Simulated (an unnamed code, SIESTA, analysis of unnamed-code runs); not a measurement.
## V_Cl in SrCl2 (Fm-3m): levels against the size of the cell (SIESTA)

Question: how do the transition levels of V_Cl in SrCl2 (Fm-3m) move as the supercell grows, and does the point-charge correction take the size dependence out? The smallest model is a cell of 24 host atoms with 1 Cl taken out.

Method: SIESTA numerical-orbital DFT, PBEsol, DZP basis, PseudoDojo 0.4.1 potentials converted to PSML; charged supercells of growing size in a uniform background, in SIESTA 5.4.2.

## Step 1: Set-up

The cell holds 23 atoms: 8 Sr and 15 Cl. Cell: a = 9.552 Å, b = 9.552 Å, c = 9.552 Å, α = 60.0°, β = 60.0°, γ = 60.0°. It derives from SrCl2 (space group Fm-3m). Nearest the centre at fractional (0.375, 0.375, 0.375): Sr18 at 2.92 Å, Sr15 at 2.92 Å, Sr9 at 2.92 Å, Sr21 at 2.92 Å, Cl11 at 3.38 Å, Cl20 at 3.38 Å, Cl17 at 3.38 Å, Cl8 at 3.38 Å.

Coordinates:

```xyz
23
Lattice="0.0001 6.7542 6.7542 6.7542 0.0001 6.7542 6.7542 6.7542 0.0001" Properties=species:S:1:pos:R:3 pbc="T T T"
Sr    0.0000    0.0000    0.0000
Cl    1.6886    1.6886    1.6886
Sr    3.3771    3.3771    0.0000
Cl    8.4428    8.4428    5.0657
Cl    5.0657    5.0657    1.6886
Sr    3.3771    0.0000    3.3771
Cl    8.4428    5.0657    8.4428
Cl    5.0657    1.6886    5.0657
Sr    6.7542    3.3772    3.3772
Cl   11.8199    8.4429    8.4429
Cl    8.4428    5.0657    5.0657
Sr    0.0000    3.3771    3.3771
Cl    5.0657    8.4428    8.4428
Cl    1.6886    5.0657    5.0657
Sr    3.3772    6.7542    3.3772
Cl    8.4429   11.8199    8.4429
Cl    5.0657    8.4428    5.0657
Sr    3.3772    3.3772    6.7542
Cl    8.4429    8.4429   11.8199
Cl    5.0657    5.0657    8.4428
Sr    6.7543    6.7543    6.7543
Cl   11.8200   11.8200   11.8200
Cl    8.4428    8.4428    8.4428
```

Known beforehand: the electronic dielectric constant, 3.02, and the static one, 7.80, computed on the host (DFPT, PBEsol (unnamed code)).

The cell's shortest repeat is 9.6 Å.

## Step 2: The host's cell

The primitive cell is relaxed once at this level; all supercells repeat it.

Input file host.fdf:

```
SystemName                      SrCl2
SystemLabel                     host
NumberOfSpecies                 2
NumberOfAtoms                   3
%block ChemicalSpeciesLabel
  1   38 Sr
  2   17 Cl
%endblock ChemicalSpeciesLabel
LatticeConstant                 1.0 Ang
%block LatticeVectors
     0.000000000     3.453829610     3.453829610
     3.453829610     0.000000000     3.453829610
     3.453829610     3.453829610     0.000000000
%endblock LatticeVectors
AtomicCoordinatesFormat         Fractional
%block AtomicCoordinatesAndAtomicSpecies
     0.000000000     0.000000000     0.000000000  1
     0.750000000     0.750000000     0.750000000  2
     0.250000000     0.250000000     0.250000000  2
%endblock AtomicCoordinatesAndAtomicSpecies
%block kgrid.MonkhorstPack
    6   0   0  0.00
    0   6   0  0.00
    0   0   6  0.00
%endblock kgrid.MonkhorstPack
XC.Functional                   GGA
XC.Authors                      PBEsol
PAO.BasisSize                   DZP
PAO.EnergyShift                 0.02 Ry
Mesh.Cutoff                     300 Ry
OccupationFunction              FD
ElectronicTemperature           0.01 eV
MaxSCFIterations                150
SCF.MustConverge                true
SCF.Mixer.Method                Pulay
SCF.Mixer.Weight                0.2
SCF.Mixer.History               10
SCF.DM.Tolerance                1.0e-4
SCF.H.Tolerance                 1.0e-3 eV
WriteForces                     true
Charge.Mulliken                 end
Diag.ParallelOverK              true
MD.TypeOfRun                    Broyden
MD.Steps                        90
MD.MaxForceTol                  0.01 eV/Ang
MD.MaxDispl                     0.15 Ang
WriteCoorStep                   true
AtomCoorFormatOut               Fractional
MD.VariableCell                 true
MD.MaxStressTol                 0.1 GPa
```

Launch:

```bash
> OMP_NUM_THREADS=1 mpirun -n 4 siesta host.fdf > host.out
```

The log of the run:

```text
Version         : 5.4.2

                           ***********************
                           *  WELCOME TO SIESTA  *
                           ***********************

[...]
reinit: Reading from file host.fdf

reinit: -----------------------------------------------------------------------
reinit: System Name: SrCl2
reinit: -----------------------------------------------------------------------
reinit: System Label: host
reinit: -----------------------------------------------------------------------

initatom: Reading input for the pseudopotentials and atomic orbitals ----------
Species number:   1 Atomic number:   38 Label: Sr
Species number:   2 Atomic number:   17 Label: Cl

[... pseudopotential checks and orbital generation ...]

prinput: Basis input

PAO.BasisType split

%block ChemicalSpeciesLabel
    1   38 Sr                      # Species index, atomic number, species label
    2   17 Cl                      # Species index, atomic number, species label
%endblock ChemicalSpeciesLabel

%block PAO.Basis                 # Define Basis set
# WARNING: This information might be incomplete!
Sr                    4                    # Species label, number of l-shells
 n=4   0   1                         # n, l, Nzeta
   3.286
   1.000
 n=5   0   2                         # n, l, Nzeta
   8.017      6.317
   1.000      1.000
 n=4   1   1                         # n, l, Nzeta
   3.820
   1.000
 n=5   1   1                         # n, l, Nzeta
   8.017
   1.000
Cl                    2                    # Species label, number of l-shells
 n=3   0   2                         # n, l, Nzeta
   3.812      2.730
[...]
n=3   1   2 P   1                   # n, l, Nzeta, Polarization, NzetaPol
[...]
%endblock PAO.Basis

prinput: ----------------------------------------------------------------------

coor:   Atomic-coordinates input format  =     Fractional

[...]
siesta: System type = bulk

initatomlists: Number of atoms, orbitals, and projectors:      3    35    54

[... echo of the settings ...]

siesta: k-grid: Number of k-points = 132
siesta: k-points from Monkhorst-Pack grid
siesta: k-cutoff (effective) =    14.653 Ang
siesta: k-point supercell and displacements
siesta: k-grid:     6     0     0      0.000
siesta: k-grid:     0     6     0      0.000
siesta: k-grid:     0     0     6      0.000

diag: Algorithm                                     = D&C
diag: Absolute tolerance                            =  0.100E-15
diag: Orthogonalization factor                      =  0.100E-05

superc: Internal auxiliary supercell:     5 x     5 x     5  =     125
superc: Number of atoms, orbitals, and projectors:    375   4375   6750

                     ====================================
                        Begin Broyden opt. move =      0
                     ====================================

[...]
Re-using DM from previous geometries...
Number of DMs in history: 1
 DM extrapolation coefficients:
1   1.00000
New DM after history re-use:

InitMesh: MESH = 48 x 48 x 48 = 110592
InitMesh: Mesh cutoff (required, used) =   300.000   418.745 Ry
[...]
iscf     Eharris(eV)        E_KS(eV)     FreeEng(eV)     dDmax    Ef(eV) dHmax(eV)
[...]
scf:    2    -1823.359381    -1823.359380    -1823.359380  0.000209 -2.420517  0.001963
   scf:    3    -1823.359381    -1823.359381    -1823.359381  0.000052 -2.419378  0.000456

SCF Convergence by DM+H criterion
max |DM_out - DM_in|         :     0.0000523869
max |H_out - H_in|      (eV) :     0.0004564979
SCF cycle converged after 3 iterations

Using DM_out to compute the final energy and forces

siesta: E_KS(eV) =            -1823.3594

siesta: Atomic forces (eV/Ang):
[...]
2    0.000027    0.000027    0.000027
     3   -0.000027   -0.000027   -0.000027
   Tot   -0.000000   -0.000000   -0.000000
   Max    0.000027
   Res    0.000022    sqrt( Sum f_i^2 / 3N )
   Max    0.000027    constrained

Stress tensor Voigt[x,y,z,yz,xz,xy] (kbar):        0.62        0.62        0.62       -0.01       -0.01       -0.01
(Free)E + p*V (eV/cell)    -1823.3891
Target enthalpy (eV/cell)    -1823.3594

siesta: Stress tensor (static) (eV/Ang**3):
[...]
siesta: Pressure (static):         -0.61807335  kBar

siesta: Stress tensor (total) (eV/Ang**3):
[...]
siesta: Pressure (total):         -0.61807335  kBar

outcoor: Relaxed atomic coordinates (fractional):
    0.00000000    0.00000000    0.00000000   1       1  Sr
    0.75000099    0.75000099    0.75000099   2       2  Cl
    0.24999901    0.24999901    0.24999901   2       3  Cl

outcell: Unit cell vectors (Ang):
[...]
3.377108    0.000045    3.377108
        3.377108    3.377108    0.000045

outcell: Cell vector modules (Ang)   :    4.775953    4.775953    4.775953
outcell: Cell angles (23,13,12) (deg):     59.9991     59.9991     59.9991
outcell: Cell volume (Ang**3)        :     77.0294

[...]
siesta: Final energy (eV):
siesta:  Band Struct. =    -372.062896
siesta:       Kinetic =     566.014547
siesta:       Hartree =     300.340172
[...]
siesta:         Exch. =    -433.843622
siesta:         Corr. =     -39.021117
[...]
siesta:   Exch.-corr. =    -472.864739
siesta:  Ion-electron =   -1150.890816
siesta:       Ion-ion =   -1065.958544
[...]
siesta:         Total =   -1823.359381
siesta:         Fermi =      -2.419378

siesta: Stress tensor (static) (eV/Ang**3):
siesta:     0.000386   -0.000003   -0.000003
siesta:    -0.000003    0.000386   -0.000003
siesta:    -0.000003   -0.000003    0.000386

siesta: Constrained stress tensor (static) (eV/Ang**3):
siesta:     0.000386   -0.000003   -0.000003
siesta:    -0.000003    0.000386   -0.000003
siesta:    -0.000003   -0.000003    0.000386

siesta: Cell volume =         77.029360 Ang**3

siesta: Pressure (static):
siesta:                Solid            Molecule  Units
siesta:          -0.00000420         -0.00000421  Ry/Bohr**3
siesta:          -0.00038577         -0.00038695  eV/Ang**3
siesta:          -0.61807335         -0.61996618  kBar

[...]
mulliken: Qtot =       24.000

Mulliken Atomic Populations:
Atom #   charge [q] valence [e]  Species
     1     0.379200    9.620800  Sr
     2    -0.189600    7.189600  Cl
     3    -0.189600    7.189600  Cl
 Total     0.000000

Job completed
```

Wall time 10 s (4 MPI ranks of Arm Neoverse N1, shared host); peak memory 0.7 GiB; 41 s of CPU time.

Its volume ends at 77.03 Å³, and the gap on a dense mesh is 5.38 eV.

The relaxation ends with a largest force of 4.7e-5 eV/Å.

(Continued in part 2 of 3.)

[Logs are printed without paths, hosts, clocks, repeated set-up lines and the standing remarks that a program may print on its own settings, such as how far it seeks lower states.]

[Hosts, paths, dates, database ids (printed as entryN), source tags and the programs' standing remarks are cut or masked in the printed files.]

[Charge tables in the logs are Mulliken or Hirshfeld populations, whose sizes and signs can differ; where basis functions stand at a vacancy, SIESTA counts their charge against the missing atom's valence.]
